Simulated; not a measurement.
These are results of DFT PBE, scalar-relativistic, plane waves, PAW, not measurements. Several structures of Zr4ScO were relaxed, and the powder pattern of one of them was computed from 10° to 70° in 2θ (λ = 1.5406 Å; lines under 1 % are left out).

Cu Kα1 powder pattern (kinematic, no thermal factors).
```csv
2θ (°),relative intensity
17.08,100
28.07,7
33.04,77
34.56,77
40.12,25
43.89,23
45.10,8
49.68,6
52.92,31
58.03,31
60.96,15
61.92,3
68.42,8
69.33,26
```

Question: Which structure gives it?
A.

Space group Pmmm (No. 47). a = 3.079 Å, b = 5.837 Å, c = 7.746 Å, α = 90.00°, β = 90.00°, γ = 90.00°
```json
{"atom": "Zr", "site": "2s", "symmetry": "mm2", "x": "0.5000", "y": "0.0000", "z": "0.6799"}
{"atom": "Zr", "site": "2t", "symmetry": "mm2", "x": "0.5000", "y": "0.5000", "z": "0.3030"}
{"atom": "Sc", "site": "1a", "symmetry": "mmm", "x": "0.0000", "y": "0.0000", "z": "0.0000"}
{"atom": "O", "site": "1g", "symmetry": "mmm", "x": "0.0000", "y": "0.5000", "z": "0.5000"}
```

B.

Space group P4/mmm (No. 123). a = 2.993 Å, b = 2.993 Å, c = 13.009 Å, α = 90.00°, β = 90.00°, γ = 90.00°
```tsv
atom	site	symmetry	x	y	z
Zr	2h	4mm	0.5000	0.5000	0.1980
Zr	2g	4mm	0.0000	0.0000	0.6140
Sc	1a	4/mmm	0.0000	0.0000	0.0000
O	1d	4/mmm	0.5000	0.5000	0.5000
```

C.

Space group F-43m (No. 216). a = 8.984 Å, b = 8.984 Å, c = 8.984 Å, α = 90.00°, β = 90.00°, γ = 90.00°
| atom | site | symmetry | x | y | z |
| --- | --- | --- | --- | --- | --- |
| Zr | 16e | .3m | 0.6160 | 0.1160 | 0.8840 |
| Sc | 4d | -43m | 0.2500 | 0.2500 | 0.7500 |
| O | 4c | -43m | 0.2500 | 0.2500 | 0.2500 |

Answer: C. Its strongest line, at 2θ = 17.08°, has d = λ/(2 sin θ) = 5.187 Å and is the (1 1 1) reflection of the conventional F-43m cell with a = 8.984 Å. The others have their strongest lines at 30.6° (A); 36.4° (B).

The cells needn't be stable.
